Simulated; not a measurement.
Theory: DFT PBE, scalar-relativistic, plane waves, PAW. All cells share a 420 eV cutoff and Γ-centred k meshes spaced at most about 0.3 Å⁻¹ (about 0.25 or finer for metals, 2π included). No spin polarisation.

The zero of energy is the elements' standard structures at the same level (O₂ as a molecule); no fitted shifts are applied.

These are static total energies at zero pressure. The comparison covers the computed candidates alone.

A search for Zn₃O gave 7 distinct relaxed structures. Coordination counts Zn atoms around O (those within 1.25 times the shortest such distance or 1.15 times the sum of covalent radii; the shortest distance is added where it is long for a bond). Cells relaxed within their symmetry can be saddle points.

Q: Which structure of Zn₃O came out lowest?

A: The one with space group P3m1 (No. 156), reached from: a cell proposed by chemical analogy. It has a = 3.098 Å, c = 6.886 Å, 14.3 Å³/atom, no gap on the mesh. Zn on its first site has 3 O at 2.01 Å and 3 Zn at 2.76 Å; Zn on its second site is surrounded by 1 O at 1.92 Å and 3 Zn at 2.63 Å; around Zn on its third site lie 6 Zn at 2.63–2.76 Å and 6 Zn at 3.10 Å; O has 4 Zn at 1.92–2.01 Å. Its energy over the elements is −0.55 eV/atom. A negative formation energy is needed for stability but isn't enough: competing phases decide. An observed structure of this formula, if there is one, may be missing.

```cif
data_structure
_symmetry_space_group_name_H-M 'P3m1'
_symmetry_Int_Tables_number 156
_cell_length_a 3.0982
_cell_length_b 3.0982
_cell_length_c 6.8860
_cell_angle_alpha 90.000
_cell_angle_beta 90.000
_cell_angle_gamma 120.000
_cell_volume 57.24
loop_
_atom_site_label
_atom_site_type_symbol
_atom_site_symmetry_multiplicity
_atom_site_Wyckoff_symbol
_atom_site_fract_x
_atom_site_fract_y
_atom_site_fract_z
_atom_site_occupancy
Zn1 Zn 1 a 0.00000 0.00000 0.06320 1
Zn2 Zn 1 b 0.33333 0.66667 0.64955 1
Zn3 Zn 1 c 0.66667 0.33333 0.36869 1
O1 O 1 b 0.33333 0.66667 0.92856 1
```

Q: How much higher is the P-3m1 structure with 13.2 Å³/atom and coordination O 6 (reached from: a cell proposed by chemical analogy)?

A: 68 meV/atom. It has no gap on its mesh.

Q: How much higher is the Pm-3m structure with 13.4 Å³/atom and coordination O 12 from 2.7 Å (reached from: Cu3Au (L1_2) type (Pm-3m))?

A: 0.61 eV/atom. It has no gap on its mesh.

Some candidate types were left out of the draw beforehand, so a known form may be missing.
